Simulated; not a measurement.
All numbers below come from an electronic-structure code, DFT PBE, scalar-relativistic, plane waves, PAW. All cells share a 420 eV cutoff and Γ-centred k meshes spaced about 0.3 Å⁻¹ or finer (0.25 for metals, 2π included). No spin polarisation.

These are static total energies at zero pressure.

Two forms of Ge4S3 were relaxed alike.

A.

```cif
data_structure
_symmetry_space_group_name_H-M 'R-3m:H'
_symmetry_Int_Tables_number 166
_cell_length_a 3.6768
_cell_length_b 3.6768
_cell_length_c 35.2535
_cell_angle_alpha 90.000
_cell_angle_beta 90.000
_cell_angle_gamma 120.000
_cell_volume 412.73
loop_
_atom_site_label
_atom_site_type_symbol
_atom_site_symmetry_multiplicity
_atom_site_Wyckoff_symbol
_atom_site_fract_x
_atom_site_fract_y
_atom_site_fract_z
_atom_site_occupancy
Ge1 Ge 6 c 0.33333 0.66667 0.80750 1
Ge2 Ge 6 c 0.00000 0.00000 0.71328 1
S1 S 6 c 0.66667 0.33333 0.75833 1
S2 S 3 a 0.00000 0.00000 0.00000 1
```

B.

```cif
data_structure
_symmetry_space_group_name_H-M 'Amm2'
_symmetry_Int_Tables_number 38
_cell_length_a 9.1413
_cell_length_b 5.9779
_cell_length_c 10.1375
_cell_angle_alpha 90.000
_cell_angle_beta 90.000
_cell_angle_gamma 90.000
_cell_volume 553.98
loop_
_atom_site_label
_atom_site_type_symbol
_atom_site_symmetry_multiplicity
_atom_site_Wyckoff_symbol
_atom_site_fract_x
_atom_site_fract_y
_atom_site_fract_z
_atom_site_occupancy
Ge1 Ge 8 f 0.14595 0.77407 0.96608 1
S1 S 4 c 0.24989 0.50000 0.09691 1
S2 S 2 a 0.00000 0.50000 0.63180 1
```

Task: Which would you expect to be lower, and how large is the difference?

Result: A is lower, by 41 meV/atom. A has space group R-3m (No. 166), 19.7 Å³/atom and no gap on its mesh; B has space group Amm2 (No. 38), 39.6 Å³/atom and a gap of 1.62 eV. Counting S atoms around Ge (those within 1.25 times the shortest such distance or 1.15 times the sum of covalent radii; a plus sign parts nearer from farther groups; the shortest distance is added where it is long for a bond; a slash parts the counts of unlike sites), A has Ge 3 from 2.7 Å/6 and B has Ge 1+1. In A, Ge on its first site has 3 S at 2.74 Å and 3 Ge at 2.80 Å; around Ge on its second site lie 6 S at 2.65–2.68 Å; S on a site of symmetry 3m has 6 Ge at 2.65–2.74 Å; 1 more site not described. In B, Ge has 1 S at 2.31 Å, 1 S at 2.54 Å and 2 Ge at 2.67–2.70 Å; around S on a site of symmetry m lie 2 Ge at 2.31 Å; S on a site of symmetry mm2 has 4 Ge at 2.54 Å. Both come from trial cells of a structure search, whose lowest cell (Pmm2, 27.4 Å³/atom) lies 66 meV/atom below the lower of the two.

No dispersion correction is applied, so the spacing and binding between layers, chains or molecules are poorly described (Amm2), and this can change margins and order among such cells. Kohn–Sham gaps at this level usually fall short of measured ones. Cells relaxed within their symmetry can be saddle points. Some structure types and database cells were kept out of the candidates from the start, so a known form may be missing.

Time and hardware: 3 of the runs behind this (PBE cell relaxation; inputs of 7 to 14 atoms) took 4 to 9.6 min of wall time each, on 1 to 4 threads of Intel Xeon Platinum 8259CL (Skylake/Cascade Lake). Launch command of the longest: `dft run input.yaml --threads 4 --pin off --max-ram 10240MiB --backend cpu --events-out ev --progress --plain --runs-dir out`. The hosts were shared, and the program was a development build.
